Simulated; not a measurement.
# A series in volume per atom on LaHg

All results are calculated. Plane-wave density functional theory, PAW datasets, Gaussian smearing 0.05 eV: one cell in which all forces lie under 0.002 eV/angstrom; stress (xx yy zz yz xz xy) and pressure positive in compression; site moments are of spin alone; formation energy from the elements run alike, uncorrected.

Cell of the first row (space group Pm-3m, No. 221):
```
CELL_PARAMETERS angstrom
3.84760 0.00000 0.00000
0.00000 3.84760 0.00000
0.00000 0.00000 3.84760
ATOMIC_POSITIONS crystal
La 0.00000 0.00000 0.00000
Hg 0.50000 0.50000 0.50000
```

Settings of every row: paw set soft_2; functional r2SCAN; spin treatment none; moment partition spheres; spin axis none; wave cutoff 500 eV; k mesh 10x10x10; SCF start atoms; lower state search light; symmetry use detected.

Atom first moment, atom hubbard u: 0 on all atoms.

Limits: formation energy without spin-orbit coupling on heavy elements.

```csv
row,volume per atom (Å³),formation energy (eV per atom),pressure (GPa),energy above relaxed cell (meV per atom)
1,28.48,-0.5619,2.466,9.04
2,29.074,-0.5687,1.173,2.23
3,29.667,-0.5709,0.000,0
4,29.767,-0.5709,-0.186,0.04
5,29.886,-0.5707,-0.404,0.24
6,30.26,?,?,?
7,30.854,-0.5633,-2.005,7.65
8,31.744,-0.5485,-3.240,22.37
```

Question: what formation energy and pressure should row 6 give?

Worked fit of formation energy. Take u = (V_r/V)^(2/3) − 1 with V_r = 29.767 Å³ an atom, which is twice the finite (Eulerian) strain; such expansions in the strain, on which the Birch-Murnaghan equation of state is built, carry the rest volume and the bulk modulus. The shown rows have u = 0.0299, 0.01583, 0.00225, 0, -0.00266, -0.02363, -0.04196. Least squares give formation energy = −0.57088 − 0.0464 × u + 11.607 × u² eV per atom; a straight line predicts inner rows, each left out in turn, worse (root mean square 0.005 against 2.5e-05 eV per atom). All shown rows lie on it to the printed digit. The withheld row has u = -0.01089, so the fit gives −0.57088 − 0.0464 × (-0.01089) + 11.607 × (-0.01089)² = -0.5690 eV per atom.

The calculation gave -0.569 eV per atom. The fit meets it to the printed digit.

Worked fit of pressure. Take u = (V_r/V)^(2/3) − 1 with V_r = 29.767 Å³ an atom, which is twice the finite (Eulerian) strain; such expansions in the strain, on which the Birch-Murnaghan equation of state is built, carry the rest volume and the bulk modulus. The shown rows have u = 0.0299, 0.01583, 0.00225, 0, -0.00266, -0.02363, -0.04196. Least squares give pressure = −0.1862 + 82.127 × u + 222.09 × u² GPa; a straight line predicts inner rows, each left out in turn, worse (root mean square 0.097 against 0.0025 GPa). The rows lie off it by -0.002, 0.003, 0.000, 0.000, -0.001, -0.002, 0.001. The pressure vanishes at u = 0.0023, or V = 29.67 Å³ an atom, and there the bulk modulus at fixed shape and fractions is B = −V dP/dV = (2/3)(1 + u) dP/du = 55.5 GPa. The withheld row has u = -0.01089, so the fit gives −0.1862 + 82.127 × (-0.01089) + 222.09 × (-0.01089)² = -1.054 GPa.

The calculation gave -1.058 GPa. The fit lies 0.004 GPa (0.07 % of the column's range) above it; its largest miss of a shown row is 0.003 GPa.

The other values of row 6: energy above relaxed cell 1.94 meV per atom.

Cost: 8 timed runs behind this (r2SCAN single point; inputs of 2 atoms) needed 5.6 to 7.3 s of wall time each (median 6 s), on 2 threads of Arm Neoverse V1. Launch command: `dft run input.yaml --threads 2 --pin off --max-ram 2662MiB --backend cpu --events-out ev --progress --plain --runs-dir out`. The hosts were shared, and the program was a development build.
